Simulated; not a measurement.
Runs of the program on Au. It takes space group Pm-3m (No. 221, cubic). Conventional cell: a = 2.748 Å, b = 2.748 Å, c = 2.748 Å, α = 90.00°, β = 90.00°, γ = 90.00°. Au (site symmetry m-3m) is surrounded by 6 Au at 2.75 Å. The cell was built by a generator and needn't be a form met in nature.

```tsv
task	level	cell	k mesh	cutoff (eV)	smearing	mesh quality	gap on the mesh (eV)	pressure (GPa)	relaxed volume (Å³/atom)
single point	PBE	as given	10 × 10 × 10	420	gaussian 0.023 eV	not flagged	none	0.2	-
single point	r2SCANh	as given	5 × 5 × 5	500	fermi-dirac 0.05 eV	coarse	none	-	-
relaxation of cell and atoms	RPBE+D3(BJ)	relaxed	10 × 10 × 10	420	fermi-dirac 0.05 eV	not flagged	none	0.0	(a)
relaxation of cell and atoms	revPBE+D3(BJ)	relaxed	10 × 10 × 10	420	fermi-dirac 0.05 eV	not flagged	none	0.0	19.73
relaxation of cell and atoms	revPBE	relaxed	10 × 10 × 10	420	fermi-dirac 0.05 eV	not flagged	none	0.0	(b)
relaxation of cell and atoms	BLYP	relaxed	10 × 10 × 10	420	fermi-dirac 0.05 eV	not flagged	none	0.0	22.37
single point	PBE	as given	10 × 10 × 10	420	gaussian 0.019 eV	not flagged	none	0.2	-
relaxation of cell and atoms	revPBE+D4	relaxed	10 × 10 × 10	420	fermi-dirac 0.05 eV	not flagged	none	0.0	19.94
```

Alike in all rows: potentials or basis built-in PAW; no spin polarisation.

Fill in the values left out.

(a) 17.26; (b) 21.30.

Caveats: some runs use coarse meshes; the PAW data sets come from PBE, with cores solved anew for the run's functional, which leaves a small shift of forces and pressure (some runs); the potentials were made for another functional, which shifts forces and pressure (some runs); the plane-wave basis is chosen anew once the cell has moved, so the energies of steps on either side of that aren't comparable (some runs); pairwise dispersion overbinds metals, which lowers pressure and volume (some runs); the volume moved by over 15 % (some runs).

A k mesh can miss the band edges, and the runs leave out spin-orbit coupling on Au.

A gap of «none» marks a metal or a gap under the smearing width.

Not every run made on this cell is shown here.

Wall time of the runs: PBE single point (2 runs), 0.53 to 0.7 s each; revPBE+D3(BJ) cell relaxation, 2.1 s; revPBE+D4 cell relaxation, 2.1 s; RPBE+D3(BJ) cell relaxation, 2.2 s; revPBE cell relaxation, 2.6 s; BLYP cell relaxation, 3.3 s; r2SCANh single point, 16 s. They ran on 2 threads of various AMD EPYC, Arm Neoverse and Intel Xeon processors. Launch command: `dft run input.yaml --threads 2 --pin off --max-ram 5632MiB --backend cpu --events-out ev --progress --plain --runs-dir out`. Each time covers all that its run computed. The hosts were shared, and the program was a development build.
